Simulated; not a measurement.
## What spin–orbit coupling does to the bands of LaN

```
CELL_PARAMETERS angstrom
0.00000 2.80644 2.80644
2.80644 0.00000 2.80644
2.80644 2.80644 0.00000
ATOMIC_POSITIONS crystal
La 0.00000 0.00000 0.00000
N 0.25000 0.25000 0.25000
```

Atom numbers follow the list: La1, N2.

Conventional cell: a = 5.613 Å, b = 5.613 Å, c = 5.613 Å, α = 90.00°, β = 90.00°, γ = 90.00°. La (atom 1) is surrounded by 4 N at 2.43 Å. N (atom 2) has 4 La at 2.43 Å as nearest neighbours.

The structure comes from a relaxation in the same program, started in the zincblende type, and has space group F-43m. Whether it is a known phase or the ground state wasn't checked.

Methods: DFT, PBE, all-electron LAPW, scalar-relativistic; DFT, PBE, all-electron LAPW, Dirac equation with spin-orbit coupling.

Settings: a Γ-centred 11×11×11 k mesh, Fermi–Dirac smearing of 0.05 eV, basis error target 1 meV/atom, no spin polarisation.

Levels between -4 and 3 eV, each run counted from its own valence-band top. Scalar levels are listed once for both spins; with the coupling every spinor state is counted. Levels near the edges of the range can cross them.

Question: At K (-0.375, 0.000, 0.375) the scalar-relativistic levels are -1.89, -0.44, -0.29, 2.11. What are they with spin–orbit coupling?

Answer: -1.98, -1.97, -0.58, -0.53, -0.38, -0.33, 1.97, 2.08.

Question: At L (0.000, 0.000, 0.500) the scalar-relativistic levels are -1.35 (×2), -0.61, 2.56. What are they with spin–orbit coupling?

Answer: -1.46 (×2), -1.43 (×2), -0.69 (×2), 2.48 (×2).

Question: Without the coupling the gap is 1.17 eV, indirect from X (-0.5, -0.5, 0) to Γ. And with it?

Answer: 1.09 eV, indirect from X (-0.5, -0.5, 0) to Γ.

Of two timed runs behind this (inputs of 2 atoms), the shorter needed 28 s of wall time and the longer 2.8 min, on one thread (processor not recorded). Launch command of the longer: `dft run input.yaml --threads 1 --pin off --max-ram 2048MiB --backend cpu --events-out ev --progress --plain --runs-dir out`. The program was a development build.
